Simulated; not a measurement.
# Tl2S — ³³S nuclear quadrupole resonance

Cell: an entry of the Crystallography Open Database (COD) whose atoms were relaxed with PBE, the cell held.

Space group R3:H (No. 146); a = 12.1500, c = 18.1900 Å, γ = 120.00°.

```csv
site,Wyckoff,site symmetry,x,y,z
Tl1,9b,1,0.4585,0.8674,0.5897
Tl4,9b,1,0.8027,0.5756,0.5695
Tl7,9b,1,0.1412,0.2404,0.5661
Tl10,9b,1,0.5766,0.7737,0.7727
Tl13,9b,1,0.2044,0.0806,0.4175
Tl16,9b,1,0.2014,0.0769,0.7517
S19,3a,3.,0.0000,0.0000,0.0375
S20,3a,3.,0.0000,0.0000,0.3060
S21,3a,3.,0.0000,0.0000,0.6382
S22,9b,1,0.6685,0.9928,0.3597
S25,9b,1,0.3329,0.9914,0.6478
```

One atom of each set is listed; the run and its k-mesh use a cell of 27 atoms with edges of 9.27, 9.27, 9.27 Å.

Level of theory: DFT, r2SCAN, plane waves and PAW, scalar-relativistic, 500 eV cutoff, Γ-centred 3×3×3 k-points, Fermi–Dirac smearing 0.02 eV.

³³S: I = 3/2, Q = -69.40 mb (year-2017 value). Static lattice, zero field.

(1) At which frequencies do the ³³S NQR lines lie?

Results:

(1) For I = 3/2 there is one line, ν = (|C_Q|/2)(1 + η²/3)^½.

```csv
site,atoms,V_zz (10²¹ V/m²),C_Q (MHz),η,line frequencies (MHz)
S19,1,-1.41,2.37,0.00,1.19
S20,1,-1.45,2.43,0.00,1.22
S21,1,-0.99,1.66,0.00,0.831
S22,3,-2.02,3.39,0.39,1.74
S25,3,-1.54,2.58,0.30,1.31
```

An axis of threefold or higher order runs through S19, S20 and S21, so V_zz lies along it and η is zero.

Without spin–orbit coupling the gradients at and beside Tl can be off by some per cent, at some sites by more.

The run took 4.3 min of wall time (4.1 min of CPU time) and 2.6 GiB at its peak, on 1 thread of Intel Xeon Platinum 8259CL CPU @ 2.50GHz (Skylake/Cascade Lake) (x86_64; 16 cores open to the job, memory cap 3.0 GiB, no GPU), a shared host with a load of 0.4 a core.
